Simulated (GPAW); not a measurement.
# CuI (Cmcm): the Cu K absorption edge

What does one-electron theory with a core hole give for the Cu K edge of CuI (Cmcm)?

Program: GPAW 26.7.0. Level of theory: X-ray absorption from dipole matrix elements to empty bands, plane-wave PAW LDA. Results are calculated unless marked as measured.

**1. The starting structure**

The structure is orthorhombic, space group Cmcm (No. 63). Conventional cell: a = 7.466 Å, b = 7.422 Å, c = 4.307 Å, α = 90.00°, β = 90.00°, γ = 90.00°. I has 3 Cu at 2.58 to 2.59 Å nearest. Cu has 2 Cu at 2.46 Å and 3 I at 2.58 to 2.59 Å nearest. Farther neighbours and most contacts between anions are not listed.

As a file:

```cif
data_structure
_symmetry_space_group_name_H-M 'Cmcm'
_symmetry_Int_Tables_number 63
_cell_length_a 7.4663
_cell_length_b 7.4222
_cell_length_c 4.3070
_cell_angle_alpha 90.000
_cell_angle_beta 90.000
_cell_angle_gamma 90.000
_cell_volume 238.68
loop_
_atom_site_label
_atom_site_type_symbol
_atom_site_symmetry_multiplicity
_atom_site_Wyckoff_symbol
_atom_site_fract_x
_atom_site_fract_y
_atom_site_fract_z
_atom_site_occupancy
I1 I 4 c 0.50000 0.27004 0.25000 1
Cu1 Cu 4 c 0.50000 0.92044 0.25000 1
```

**2. Ground state of the crystal**

A plain self-consistent run shows whether there is a gap, which decides the set-up of the core-hole run.

scf.py

```python
import numpy as np
from ase import Atoms
from ase.parallel import parprint, paropen
from gpaw import GPAW, PW, FermiDirac, Mixer, MixerDif, setup_paths
from gpaw.test import gen
setup_paths.insert(0, '.')
gen('Cu', name='nch1s', xcname='LDA', corehole=(1, 0, 0), write_xml=True)
from gpaw.mpi import world
world.barrier()

atoms = Atoms('I2Cu2',
    cell=[[3.73316759, -3.71108637, 0],
     [3.73316759, 3.71108637, 0],
     [0, 0, 4.30699767]],
    scaled_positions=[[0.22995732, 0.77004268, 0.25],
     [0.77004268, 0.22995732, 0.75],
     [0.57956117, 0.42043883, 0.25],
     [0.42043883, 0.57956117, 0.75]],
    pbc=True)
atoms.calc = calc = GPAW(legacy_gpaw=True, mode=PW(430, force_complex_dtype=True), xc='LDA', setups={2: 'nch1s'},
    kpts={'size': (5, 5, 6), 'gamma': True}, occupations=FermiDirac(0.05),
    charge=0, mixer=Mixer(0.1, 5, 50), maxiter=150,
    convergence={'density': 0.0001, 'eigenstates': 1e-6}, txt='scf.txt')
energy = atoms.get_potential_energy() + calc.get_reference_energy()
ef = calc.get_fermi_level()
out = dict(energy=energy, fermi=ef, forces=atoms.get_forces().tolist())
parprint(f'all-electron energy {energy:.4f} eV, Fermi level {ef:.4f} eV')
ev = np.array([[calc.get_eigenvalues(k, s) for k in range(len(calc.get_ibz_k_points()))] for s in range(calc.get_number_of_spins())])
out['homo'], out['lumo'], out['counts'] = ev[ev < ef].max(), ev[ev > ef].min(), sorted(set((ev < ef).sum((0, 2)).tolist()))
out['filled'] = (ev[:, 0] < ef).sum(1).tolist()
import json
with paropen('out.json', 'w') as f:
    json.dump(out, f)
```

Run with:

```console
OMP_NUM_THREADS=1 mpirun -n 4 gpaw python scf.py
```

Numbers of over 12 decimals in the logs are rounded to 6 here.

Output:

```text
Input parameters:
  convergence: {density: 0.0001,
                eigenstates: 1e-06}
  kpts: {gamma: True,
         size: (5, 5, 6)}
  maxiter: 150
  mixer: {backend: pulay,
          beta: 0.1,
          method: separate,
          nmaxold: 5,
          weight: 50}
  mode: {ecut: 430.0,
         force_complex_dtype: True,
         name: pw}
  occupations: {fixmagmom: False,
                name: fermi-dirac,
                width: 0.05}
  setups: {2: nch1s}

Initialize ...

[... PAW data sets ...]

Reference energy: -476669.164557  # eV

Spin-paired calculation

[... convergence settings ...]
Symmetries present (total): 2
  [... symmetry matrices ...]

150 k-points: 5 x 5 x 6 Monkhorst-Pack grid + [0.000000,0.000000,1/12]
48 k-points in the irreducible part of the Brillouin zone
       k-points in crystal coordinates                weights
   0:     0.00000000    0.00000000    0.00000000          1/150
   1:     0.00000000    0.00000000    0.16666667          2/150
   2:     0.00000000    0.00000000    0.33333333          2/150
   3:     0.00000000    0.00000000    0.50000000          1/150
   4:     0.20000000   -0.20000000   -0.33333333          2/150
   5:     0.20000000   -0.20000000   -0.16666667          2/150
   6:     0.20000000   -0.20000000    0.00000000          2/150
   7:     0.20000000   -0.20000000    0.16666667          2/150
   8:     0.20000000   -0.20000000    0.33333333          2/150
   9:     0.20000000   -0.20000000    0.50000000          2/150
          ...
  47:     0.40000000    0.40000000    0.50000000          2/150

Wave functions: Plane wave expansion
  Cutoff energy: 430.000 eV
  Number of coefficients (min, max): 2382, 2439
  Pulay-stress correction: 0.000000 eV/Ang^3 (de/decut=0.000000)
  Using FFTW library
  Wavefunction extrapolation:
    Improved wavefunction reuse through dual PAW basis

Occupation numbers: Fermi-Dirac:
  width: 0.0500  # eV

Eigensolver
   Davidson(niter=2)

Densities:
  Coarse grid: 27*27*21 grid
  Fine grid: 54*54*42 grid
  Total Charge: 0.000000

Density mixing:
  Method: separate
  Backend: pulay
  Linear mixing parameter: 0.1
  old densities: 5
  Width of damping distribution: 1.1
  Damping of long wavelength oscillations: 50

[... Hamiltonian set-up ...]
Number of atoms: 4
Number of atomic orbitals: 26
Number of bands in calculation: 26
Number of valence electrons: 36
Bands to converge: occupied

... initialized

Initializing position-dependent things.

Density initialized from atomic densities
Creating initial wave functions:
  26 bands from LCAO basis set

         Cu
       I
          I
        Cu

Atomic positions and initial magnetic moments

Positions:
   0 I      3.733168    2.004303    1.076749    ( 0.0000,  0.0000,  0.0000)
   1 I      3.733168   -2.004303    3.230248    ( 0.0000,  0.0000,  0.0000)
   2 Cu     3.733168   -0.590517    1.076749    ( 0.0000,  0.0000,  0.0000)
   3 Cu     3.733168    0.590517    3.230248    ( 0.0000,  0.0000,  0.0000)

Unit cell:
           periodic     x           y           z      points  spacing
  1. axis:    yes    3.733168   -3.711086    0.000000    27     0.1950
  2. axis:    yes    3.733168    3.711086    0.000000    27     0.1950
  3. axis:    yes    0.000000    0.000000    4.306998    21     0.2051

  Lengths:   5.263906   5.263906   4.306998
  Angles:   90.000000  90.000000  89.660098

Effective grid spacing dv^(1/3) = 0.1983

iter:   1   -13.881053
iter:   2   -13.443615   -1.59  -1.42
iter:   3   -13.231911   -1.13  -1.50
iter:   4   -13.214935   -2.22  -1.66
iter:   5   -13.178888   -2.34  -1.73
iter:   6   -13.210581   -1.85  -2.28
iter:   7   -13.169209   -2.53  -2.27
iter:   8   -13.167452   -3.16  -2.85
iter:   9   -13.168052c  -4.14  -3.21
iter:  10   -13.167449c  -4.02  -3.16
iter:  11   -13.167457c  -5.40  -3.93
iter:  12   -13.167452c  -5.87  -3.89
iter:  13   -13.167451c  -6.77c -4.03c

Converged after 13 iterations.

Dipole moment: (-0.000000, -0.000000, 0.000000) |e|*Ang

Energy contributions relative to reference atoms: (reference = -476669.164557)

Kinetic:         -4.834816
Potential:       +1.914708
External:        +0.000000
XC:             -10.423550
Entropy (-ST):   -0.000003
Local:           +0.176209
SIC:             +0.000000
--------------------------
Free energy:    -13.167453
Extrapolated:   -13.167451

Showing only first 2 kpts
 Kpt  Band  Eigenvalues  Occupancy
  0    16      2.57675    2.00000
  0    17      3.51208    1.99974
  0    18      4.37508    0.00048
  0    19      5.16299    0.00000

  1    16      2.44751    2.00000
  1    17      2.81556    2.00000
  1    18      5.10154    0.00000
  1    19      5.38571    0.00000

Fermi level: 3.95864

Gap: 0.863 eV
Transition (v -> c):
  (s=0, k=0, n=17, [0.00, 0.00, 0.00]) -> (s=0, k=0, n=18, [0.00, 0.00, 0.00])
No difference between direct/indirect transitions

Forces in eV/Ang:
  0 I     0.00000   -0.25571   -0.00000
  1 I     0.00000    0.25571    0.00000
  2 Cu    0.00000    0.02579   -0.00017
  3 Cu    0.00000   -0.02579    0.00017
Scalar-relativistic atomic LDA calculation for Cu (Copper, Z=29)
Core hole in 1s state (1s occupation: 2.0)
600 radial gridpoints.
|------------------------------------------------|
|------------------------------------------------|
[... the atom generator's iteration count ...]

Energy contributions:
-------------------------
Kinetic:    +1675.285700
XC:           -64.895881
Potential:  -3262.312180
-------------------------
Total:      -1651.922361

state      eigenvalue         ekin         rmax
-----------------------------------------------
1s^2.0 :  -324.467727   418.664247        0.034
2s^2.0 :   -38.956231    78.634526        0.197
2p^6.0 :   -33.679353    76.825479        0.158
3s^2.0 :    -4.193271    17.288793        0.614
3p^6.0 :    -2.647366    15.189343        0.619
3d^10.0:    -0.195673     9.285239        0.600
4s^1.0 :    -0.178486     1.169252        2.257
4p^0.0 :    -0.028757     0.396770        3.504
-----------------------------------------------
(units: Bohr and Hartree)

Generating PAW setup
Kinetic energy of the core from tauc = 1596.294566
Cutoffs:
rc(s)=2.200
rc(p)=2.200
rc(d)=2.000
rc(vbar)=1.800
rc(comp)=2.000
rc(nct)=2.200

Kinetic energy of the core states: 1581.264061
Charge: 0.0
Core electrons: 18.0
Valence electrons: 11.0
Pseudo-core charge: 0.387458
Shape function alpha=2.500
Pseudo-electron charge 4.216968
state    eigenvalue         norm
--------------------------------
4s(1) :    -0.178486     1.057125
*s    :     0.821514
4p(0) :    -0.028757     1.001617
*p    :     0.971243
3d(10):    -0.195673     0.277238
*d    :     0.804327
--------------------------------

Diagonalizing with gridspacing h=0.050

state   all-electron     PAW
-------------------------------
4s:      -0.178486    -0.178572
4p:      -0.028757    -0.028678
3d:      -0.195673    -0.196155
*f:                    0.071609
-------------------------------
all-electron energy -476682.3320 eV, Fermi level 3.9586 eV
```

Wall time 14 s (4 MPI ranks of Intel Xeon Platinum 8375C at 2.90GHz (Ice Lake), shared host); peak memory 0.21 GiB.

The mesh shows a gap of 0.86 eV, so the hole is first treated in a charged cell, without the excited electron.

**3. Spectrum without a core hole, Cu atom 3**

Without a hole the spectrum is the empty density of states of the right symmetry on the absorber, weighted by matrix elements. It needs only the small cell and serves as the baseline. The data set with a hole of occupation 0 only carries the core orbital.

The absorber has 2 Cu at 2.46 Å, 2 I at 2.58 Å and 1 I at 2.59 Å (5-fold, site symmetry m2m).

xas.py

```python
import numpy as np
from ase import Atoms
from ase.parallel import parprint, paropen
from gpaw import GPAW, PW, FermiDirac, Mixer, MixerDif, setup_paths
from gpaw.test import gen
setup_paths.insert(0, '.')
gen('Cu', name='nch1s', xcname='LDA', corehole=(1, 0, 0), write_xml=True)
from gpaw.mpi import world
world.barrier()

atoms = Atoms('I2Cu2',
    cell=[[3.73316759, -3.71108637, 0],
     [3.73316759, 3.71108637, 0],
     [0, 0, 4.30699767]],
    scaled_positions=[[0.22995732, 0.77004268, 0.25],
     [0.77004268, 0.22995732, 0.75],
     [0.57956117, 0.42043883, 0.25],
     [0.42043883, 0.57956117, 0.75]],
    pbc=True)
atoms.calc = calc = GPAW(legacy_gpaw=True, mode=PW(430, force_complex_dtype=True), xc='LDA', setups={2: 'nch1s'},
    kpts={'size': (5, 5, 6), 'gamma': True}, occupations=FermiDirac(0.02),
    charge=0, mixer=Mixer(0.1, 5, 50), maxiter=150,
    convergence={'density': 0.0001, 'eigenstates': 1e-6}, txt='scf.txt')
energy = atoms.get_potential_energy() + calc.get_reference_energy()
ef = calc.get_fermi_level()
out = dict(energy=energy, fermi=ef, forces=atoms.get_forces().tolist())
parprint(f'all-electron energy {energy:.4f} eV, Fermi level {ef:.4f} eV')
ev = np.array([[calc.get_eigenvalues(k, s) for k in range(len(calc.get_ibz_k_points()))] for s in range(calc.get_number_of_spins())])
out['homo'], out['lumo'], out['counts'] = ev[ev < ef].max(), ev[ev > ef].min(), sorted(set((ev < ef).sum((0, 2)).tolist()))
out['filled'] = (ev[:, 0] < ef).sum(1).tolist()

from ase.units import Ha
from gpaw.xas import dipole_matrix_elements
nb = int(calc.get_number_of_electrons() / 2) + 74
top, nb = nb, nb + 8 + nb // 12
nscf = calc.fixed_density(kpts={'size': (3, 3, 4), 'gamma': True}, nbands=nb,
    convergence={'bands': top, 'eigenstates': 5e-3}, maxiter=60, txt='nscf.txt')
cell = atoms.cell.array
ops = [cell.T @ U.T @ np.linalg.inv(cell.T) for U in nscf.wfs.kd.symmetry.op_scc]
filled = [18]  # bands filled in the ground state, by spin
E = np.arange(-25, 34, 0.1)
fwhm = np.interp(E, [4, 25], [1.55, 3.5])
Y, X, zero, highest = 0, 0, 1e9, 1e9
for spin in range(nscf.get_number_of_spins()):
    wfs = nscf.wfs
    mine = wfs.bd.get_slice()  # this rank's bands
    A = dipole_matrix_elements(wfs.setups[2])
    eps = np.zeros((wfs.kd.nibzkpts, nb))
    d = np.zeros((3, A.shape[1], wfs.kd.nibzkpts, nb), complex)
    for kpt in wfs.kpt_u:
        if kpt.s == spin and 2 in kpt.P_ani:
            eps[kpt.k, mine] = kpt.eps_n * Ha
            d[:, :, kpt.k, mine] = (kpt.weight * wfs.nspins / 2) ** 0.5 * np.inner(A, kpt.P_ani[2])
    world.sum(eps)
    world.sum(d)
    T = np.einsum('amkn,bmkn->abkn', d, d.conj()).real
    T = sum(np.einsum('ai,ijkn,bj->abkn', R, T, R) for R in ops) / len(ops)
    empty = np.ones_like(eps, bool) & (np.arange(nb) >= filled[spin])
    zero, highest = min(zero, eps[empty].min()), min(highest, eps[:, top - 1].min())
    lines = [(eps, T, empty)] if spin == 0 else lines + [(eps, T, empty)]
for eps, T, empty in lines:
    f = np.einsum('aakn->akn', T).reshape(3, -1)
    x = eps.ravel() - zero
    w = np.interp(x, E, fwhm) / 2.35482
    g = np.exp(-0.5 * ((E[:, None] - x) / w) ** 2) / (w * (2 * np.pi) ** 0.5)
    Y = Y + (f * empty.ravel()) @ g.T
    X = X + (f * ~empty.ravel()) @ g.T
out.update(E=E.round(2).tolist(), xas=Y.tolist(), xes=X.tolist(), zero=zero, valid=highest - zero, nk=len(eps), nb=nb)
for i in range(0, len(E), 10):
    parprint(f'{E[i]:7.2f}', *(f'{v:10.3e}' for v in Y[:, i]))
import json
with paropen('out.json', 'w') as f:
    json.dump(out, f)
```

Run with:

```console
OMP_NUM_THREADS=1 mpirun -n 4 gpaw python xas.py
```

Output:

```text
Input parameters:
  convergence: {density: 0.0001,
                eigenstates: 1e-06}
  kpts: {gamma: True,
         size: (5, 5, 6)}
  maxiter: 150
  mixer: {backend: pulay,
          beta: 0.1,
          method: separate,
          nmaxold: 5,
          weight: 50}
  mode: {ecut: 430.0,
         force_complex_dtype: True,
         name: pw}
  occupations: {fixmagmom: False,
                name: fermi-dirac,
[...]
*d    :     0.804327
--------------------------------

Diagonalizing with gridspacing h=0.050

state   all-electron     PAW
-------------------------------
4s:      -0.178486    -0.178572
4p:      -0.028757    -0.028678
3d:      -0.195673    -0.196155
*f:                    0.071609
-------------------------------
all-electron energy -476682.3320 eV, Fermi level 3.9657 eV
[...]
32.00  1.873e-07  1.702e-07  1.758e-07
  33.00  1.819e-07  1.605e-07  1.673e-07
[key lines of the parts left out:]
Converged after 13 iterations.
Dipole moment: (-0.000000, -0.000000, 0.000000) |e|*Ang
Free energy:    -13.167453
Fermi level: 3.96567
```

The job ended after 21 s (4 MPI ranks; peak memory 0.26 GiB).

The Cu K spectrum, Cu atom 3, no core hole (energy from the lowest empty level; intensity scaled to a mean of 1 over the first 20 eV; polarised curves are means over the symmetry-equivalent atoms):

```tsv
E (eV)	isotropic	ε ∥ x	ε ∥ y	ε ∥ z
-2.00	0.00	0.00	0.00	0.00
-1.25	0.00	0.00	0.00	0.00
-0.50	0.01	0.01	0.00	0.00
0.25	0.06	0.12	0.03	0.03
1.00	0.26	0.48	0.14	0.15
1.75	0.53	1.09	0.23	0.28
2.50	0.87	1.84	0.34	0.42
3.25	1.17	2.00	0.69	0.81
4.00	1.21	1.22	0.95	1.46
4.75	1.10	0.78	1.15	1.38
5.50	0.94	0.73	1.38	0.69
6.25	0.89	0.77	1.39	0.50
7.00	0.97	0.97	1.29	0.66
7.75	1.03	1.09	1.18	0.81
8.50	1.07	1.15	1.14	0.93
9.25	1.18	1.22	1.13	1.17
10.00	1.34	1.15	1.28	1.60
10.75	1.36	1.02	1.33	1.71
11.50	1.11	0.94	1.10	1.28
12.25	0.86	0.89	0.87	0.83
13.00	0.85	0.93	0.91	0.72
13.75	1.04	1.08	1.13	0.90
14.50	1.24	1.20	1.33	1.20
15.25	1.35	1.24	1.37	1.45
16.00	1.35	1.22	1.30	1.52
16.75	1.23	1.15	1.17	1.37
17.50	1.05	1.03	1.02	1.11
18.25	0.91	0.92	0.93	0.87
19.00	0.84	0.90	0.89	0.74
19.75	0.87	0.98	0.90	0.74
20.50	0.99	1.12	0.93	0.91
21.25	1.14	1.24	1.00	1.20
22.00	1.28	1.28	1.08	1.47
22.75	1.30	1.21	1.13	1.57
23.50	1.21	1.09	1.10	1.44
24.25	1.05	0.96	1.02	1.17
25.00	0.90	0.86	0.94	0.88
25.75	0.81	0.82	0.91	0.70
26.50	0.81	0.84	0.91	0.67
27.25	0.86	0.90	0.93	0.77
28.00	0.96	0.98	0.96	0.94
28.75	1.06	1.07	1.01	1.10
29.50	1.12	1.11	1.06	1.18
30.25	1.12	1.12	1.08	1.17
31.00	1.08	1.10	1.05	1.10
31.75	1.03	1.08	0.99	1.03
```

Main maxima below 30 eV (height): 3.8 eV (1.22), 10.4 eV (1.39), 15.6 eV (1.37) and 22.6 eV (1.31). A K edge sees empty p states on the absorber.

The same matrix elements for filled bands give the Cu K emission of Cu atom 3 (ground-state approximation; energy from the lowest empty level, largest value 1):

```tsv
E (eV)	emission
-24.00	0.00
-23.25	0.00
-22.50	0.00
-21.75	0.00
-21.00	0.00
-20.25	0.00
-19.50	0.00
-18.75	0.00
-18.00	0.00
-17.25	0.00
-16.50	0.00
-15.75	0.01
-15.00	0.09
-14.25	0.18
-13.50	0.11
-12.75	0.02
-12.00	0.00
-11.25	0.00
-10.50	0.00
-9.75	0.00
-9.00	0.00
-8.25	0.01
-7.50	0.05
-6.75	0.22
-6.00	0.53
-5.25	0.93
-4.50	0.96
-3.75	0.88
-3.00	0.75
-2.25	0.48
-1.50	0.22
-0.75	0.05
0.00	0.00
0.75	0.00
1.50	0.00
2.25	0.00
3.00	0.00
```

Emission maxima: -14.2 eV (0.18) and -4.8 eV (1.00).

**4. Supercell without a hole, the energy reference**

The photon energy needs a difference of total energies, so the cell and mesh of the coming hole run are first run without a hole.

Edit scf.py of step 2 so:

```diff
@@ -10,13 +10,17 @@
 
-atoms = Atoms('I2Cu2',
-    cell=[[3.73316759, -3.71108637, 0],
-     [3.73316759, 3.71108637, 0],
-     [0, 0, 4.30699767]],
-    scaled_positions=[[0.22995732, 0.77004268, 0.25],
-     [0.77004268, 0.22995732, 0.75],
-     [0.57956117, 0.42043883, 0.25],
-     [0.42043883, 0.57956117, 0.75]],
+atoms = Atoms('I4Cu4',
+    cell=[[3.73316759, -3.71108637, 4.30699767],
+     [3.73316759, 3.71108637, 4.30699767],
+     [-3.73316759, 3.71108637, 4.30699767]],
+    scaled_positions=[[0.85495732, 0.77004268, 0.625],
+     [0.35495732, 0.77004268, 0.125],
+     [0.64504268, 0.22995732, 0.875],
+     [0.14504268, 0.22995732, 0.375],
+     [0.20456117, 0.42043883, 0.625],
+     [0.70456117, 0.42043883, 0.125],
+     [0.29543883, 0.57956117, 0.875],
+     [0.79543883, 0.57956117, 0.375]],
     pbc=True)
-atoms.calc = calc = GPAW(legacy_gpaw=True, mode=PW(430, force_complex_dtype=True), xc='LDA', setups={2: 'nch1s'},
-    kpts={'size': (5, 5, 6), 'gamma': True}, occupations=FermiDirac(0.05),
+atoms.calc = calc = GPAW(legacy_gpaw=True, mode=PW(430, force_complex_dtype=True), xc='LDA', setups={4: 'nch1s'},
+    kpts={'size': (3, 3, 3), 'gamma': True}, occupations=FermiDirac(0.02),
     charge=0, mixer=Mixer(0.1, 5, 50), maxiter=150,
```

Run with:

```console
OMP_NUM_THREADS=1 mpirun -n 4 gpaw python scf.py
```

Output:

```text
Input parameters:
  convergence: {density: 0.0001,
                eigenstates: 1e-06}
  kpts: {gamma: True,
         size: (3, 3, 3)}
  maxiter: 150
  mixer: {backend: pulay,
          beta: 0.1,
          method: separate,
          nmaxold: 5,
          weight: 50}
  mode: {ecut: 430.0,
         force_complex_dtype: True,
         name: pw}
  occupations: {fixmagmom: False,
                name: fermi-dirac,
[...]
*s    :     0.821514
4p(0) :    -0.028757     1.001617
*p    :     0.971243
3d(10):    -0.195673     0.277238
*d    :     0.804327
--------------------------------

Diagonalizing with gridspacing h=0.050

state   all-electron     PAW
-------------------------------
4s:      -0.178486    -0.178572
4p:      -0.028757    -0.028678
3d:      -0.195673    -0.196155
*f:                    0.071609
-------------------------------
all-electron energy -953364.6615 eV, Fermi level 3.9427 eV
[key lines of the parts left out:]
Converged after 15 iterations.
Dipole moment: (-0.000000, -0.000000, -0.000000) |e|*Ang
Free energy:    -26.332345
Fermi level: 3.94273
```

The job ended after 18 s (4 MPI ranks; peak memory 0.23 GiB).

Reference energy: -953364.662 eV with the cores included.

[end of part 1 of 3]

[Banner, clock and machine lines of the logs are left out without a mark of their own.]

[Logs are printed without paths, hosts, clocks, repeated set-up lines and the standing remarks that a program may print on its own settings, such as how far it seeks lower states.]

[Hosts, paths, dates, database ids (printed as entryN), source tags and the programs' standing remarks are cut or masked in the printed files.]

[Lists of maxima count a maximum above −3 eV only where it reaches 4 % of the highest in the window and stands out from its surroundings by 2 % of it (1.5 % where it reaches 55 %); shoulders and weaker maxima are passed over, and of the rest the first, up to two pre-edge ones and the few strongest are named.]
